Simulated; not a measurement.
The elements of this relaxed trial crystal are hidden behind letters.

```
lattice vectors (Å)
   5.4302    0.0000    0.0000
   0.0000    5.4302    0.0000
   0.0000    0.0000    5.4302
fractional positions
X 0.0000 0.0000 0.0000
Z 0.5000 0.5000 0.5000
Q 0.5000 0.0000 0.5000
Q 0.5000 0.5000 0.0000
Q 0.0000 0.5000 0.5000
```

These are results of DFT PBE, scalar-relativistic, plane waves, PAW, not measurements. The final run on the 5-atom cell used 420 eV, a Γ-centred 8×8×8 mesh, 0.10 eV smearing and collinear spin.

| Quantity | Value |
| --- | --- |
| Space group | Pm-3m (No. 221) |
| Conventional cell | a = 5.430 Å |
| Volume per atom | 32.02 Å³ |
| Density | 6.81 g/cm³ |
| Formation energy | 0.00 eV/atom |
| Gap on the 8×8×8 mesh of the 5-atom cell | 0 eV (a metal) |
| Net moment per atom | 0.57 μB |

Energies are uncorrected and count from the elements' standard states at the same level.

Question: X is an s-block element of period 5, Z is a d-block element of period 6 and Q is a p-block element of period 5. Which elements are they?

Answer: X = Sr, Z = Re, Q = Te, so the formula is SrReTe3, here in the cubic perovskite type. Density times volume gives a mean mass of 6.81 × 32.02/1.6605 = 131.3 u per atom, and this set has 131.3 u. Around Sr lie 12 Te at 3.84 Å; Re is surrounded by 6 Te at 2.72 Å; Te is surrounded by 2 Re at 2.72 Å, 4 Sr at 3.84 Å and 8 Te at 3.84 Å. Other sets within the hints have nearly the same mass, so mass alone doesn't settle it; this one was computed.

These runs have no spin–orbit coupling, which can matter for Re and Te. Another magnetic order may lie lower. Symmetry constrained the relaxation, so the result can be a saddle point.

Wall time of the runs with 5 atoms in the input, where recorded: PBE single point (2 runs), 3 to 12 s each; PBE cell relaxation (2 runs), 17 s to 2.1 min each. They ran on one thread of Arm Neoverse V2. Launch command: `dft run input.yaml --threads 1 --pin off --max-ram 2048MiB --backend cpu --events-out ev --progress --plain --runs-dir out`. Each time covers all that its run computed. The hosts were shared with other jobs. The program was a development build.
